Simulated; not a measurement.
## Structures of Nb$_{2}$Al: which is lowest?

Plane-wave DFT with scalar-relativistic PAW potentials, cutoff 420 eV, Γ-centred meshes chosen by cell and gap, Gaussian smearing with energies taken to zero width. Every cell was relaxed (cell and atoms) in a run of its own, within the symmetry of its start. Functional: PBE.

Relaxed structures (starts from databases or built by putting these elements on another compound's sites):
A. P6/mmm, 3 atoms in the computed cell, a = 4.680 Å, c = 2.780 Å; sites (symmetry × multiplicity) Al 6/mmm × 1, Nb -6m2 × 2; start: built
B. I4_1/amd, 6 atoms in the computed cell, a = 3.530 Å, c = 18.379 Å; sites (symmetry × multiplicity) Al -4m2 × 4, Nb 2mm. × 8; start: built
C. P-3m1, 3 atoms in the computed cell, a = 4.694 Å, c = 2.753 Å; sites (symmetry × multiplicity) Al -3m. × 1, Nb 3m. × 2; start: built

Question: Rank them by energy. Could pressure change the order?

Answer:
```tsv
structure	group	E − E(lowest) (meV/atom)	V (Å³/atom)	gap on mesh (eV)
C	P-3m1	0.0	17.50	0.00
A	P6/mmm	50	17.58	0.00
B	I4_1/amd	569	19.09	0.00
```

C is lowest, 50 meV/atom under A. The lowest is also the densest of these, so pressure wouldn't bring one of the others in at first order. Other structures may lie lower than all of these, and vibrations aren't counted.

Timing: 3 timed runs behind this (PBE cell relaxation; inputs of 3 to 6 atoms) took 28 s to 2 min of wall time each, on one thread of Intel Xeon 6975P-C (Granite Rapids). Launch command: `dft run input.yaml --threads 1 --pin off --max-ram 2560MiB --backend cpu --events-out ev --progress --plain --runs-dir out`. The hosts were shared, so the times are rough. The program was a development build.
